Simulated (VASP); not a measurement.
# NaI: convergence, self-consistent run

NaI, I4mm (no. 107), 2 atoms in the cell. R2SCAN; PAW potentials I, Na_pv (PBE set). VASP 6.6.1. The cell is changed on purpose: last atom moved by 0.08 Å along z, cell strained by -1.0% along z.

Wanted: energy within 2 meV/atom; forces within 0.01 eV/Å.

What the run is for: forces.

POSCAR:
```
NaI
1.0
    0.0000000000      3.2364000000      3.2040360000
    3.2364000000      0.0000000000      3.2040360000
    3.2364000000      3.2364000000      0.0000000000
I Na
1 1
Direct
    0.5000000000      0.5000000000      0.5000000000
    0.0123594100      0.0123594100     -0.0123594100
```

The series start from Plane-wave cutoff (eV): 340; k-point mesh: 6 × 6 × 6; Precision mode (PREC): Accurate; Aspherical gradient terms in the spheres (LASPH): yes; Electronic threshold (eV): 1e-6. Each series keeps the choices made before it, and each single choice may use up half of a tolerance.

## Plane-wave cutoff (eV)

| Plane-wave cutoff (eV) | Energy less reference (meV/atom) | Forces, largest deviation (eV/Å) | SCF iterations |
|---|---|---|---|
| 210 | 68.2 | 0.015 | 25 |
| 260 | 2.1 | 0.010 | 20 |
| 300 | 0.7 | 0.023 | 20 |
| 340 | 0.5 | 0.023 | 20 |
| 390 | 0.4 | 0.006 | 20 |
| 460 | 0.4 | 0.003 | 20 |
| 550 | 0.9 | 0.003 | 26 |
| 650 (reference) | 0.0 | 0.000 | 24 |

Chosen: 460, the loosest value from which every tighter one stays within half of the tolerance.

## k-point mesh

| k-point mesh | Energy less reference (meV/atom) | Forces, largest deviation (eV/Å) | SCF iterations |
|---|---|---|---|
| 2 × 2 × 2 | 197.5 | 0.011 | 18 |
| 3 × 3 × 3 | 19.2 | 0.002 | 26 |
| 4 × 4 × 4 | 2.3 | 0.000 | 21 |
| 5 × 5 × 5 | 0.3 | 0.000 | 20 |
| 6 × 6 × 6 | 0.1 | 0.000 | 20 |
| 8 × 8 × 8 | 0.0 | 0.000 | 20 |
| 9 × 9 × 9 | 0.0 | 0.000 | 20 |
| 12 × 12 × 12 (reference) | 0.0 | 0.000 | 20 |

Chosen: 5 × 5 × 5.

## Precision mode (PREC)

| Precision mode (PREC) | Energy less reference (meV/atom) | Forces, largest deviation (eV/Å) | SCF iterations | Time (s) |
|---|---|---|---|---|
| SingleN | -11.0 | 0.133 | 26 | 14 |
| Normal | -1.1 | 0.005 | 22 | 15 |
| Accurate (reference) | 0.0 | 0.000 | 20 | 26 |

Chosen: Accurate; the one before it in the list is off by more than half of the tolerance.

## Aspherical gradient terms in the spheres (LASPH)

| Aspherical gradient terms in the spheres (LASPH) | Energy less reference (meV/atom) | Forces, largest deviation (eV/Å) | SCF iterations | Time (s) |
|---|---|---|---|---|
| yes | 0.0 | 0.000 | 20 | 26 |
| no | 0.0 | 0.001 | 20 | 20 |

Chosen: yes; no other choice that stays within half of the tolerance saves 30 % of the time.

## Electronic threshold (eV)

| Electronic threshold (eV) | Energy less reference (meV/atom) | Forces, largest deviation (eV/Å) | SCF iterations | Time (s) |
|---|---|---|---|---|
| 0.001 | 1.0 | 0.005 | 12 | 15 |
| 0.0001 | 0.0 | 0.000 | 16 | 19 |
| 1e-5 | 0.0 | 0.000 | 16 | 19 |
| 1e-6 | 0.0 | 0.000 | 20 | 26 |
| 1e-7 (reference) | 0.0 | 0.000 | 30 | 34 |

Chosen: 0.0001.

## All choices together

| Input | Energy less reference (meV/atom) | Forces, largest deviation (eV/Å) |
|---|---|---|
| the program's defaults (naive) | 8.0 | 0.021 |
| chosen settings | 0.8 | 0.004 |
| reference settings throughout | 0.0 | 0.000 |

The tolerance is met.

Values of the reference run: Forces: 0, 0, 0.09085, 0, 0, -0.09085 eV/Å.

## The input

INCAR:
```
SYSTEM = NaI
METAGGA = R2SCAN
ISMEAR = 0
SIGMA = 0.03
LWAVE = .False.
LCHARG = .False.
ISIF = 2
PREC = Accurate
LASPH = .True.
LREAL = .False.
ALGO = Normal
EDIFF = 1E-4
NELM = 120
GGA_COMPAT = .False.
ENCUT = 460
EFERMI = MIDGAP
LMIXTAU = .True.
```

KPOINTS:
```
Automatic mesh
0
Gamma
  5 5 5
  0 0 0
```

Commands:
```
cat potpaw_PBE.64/I/POTCAR potpaw_PBE.64/Na_pv/POTCAR > POTCAR
mpirun -np 1 vasp_std > vasp.out
```

The chosen input took VASP 6.6.1 19 s on 1 core (Intel Xeon 6975P-C (Granite Rapids)), a shared host.

## An input that fails: tetrahedra on too few k points

VASP's message: IBZKPT: tetrahedron method fails for NKPT<4. NKPT = 1.

k mesh: 6 × 6 × 6 becomes 1 × 1 × 1.

Changes against the starting input:
```
- ISMEAR = 0
- NELM = 120
+ ISMEAR = -5
+ NELM = 77
```
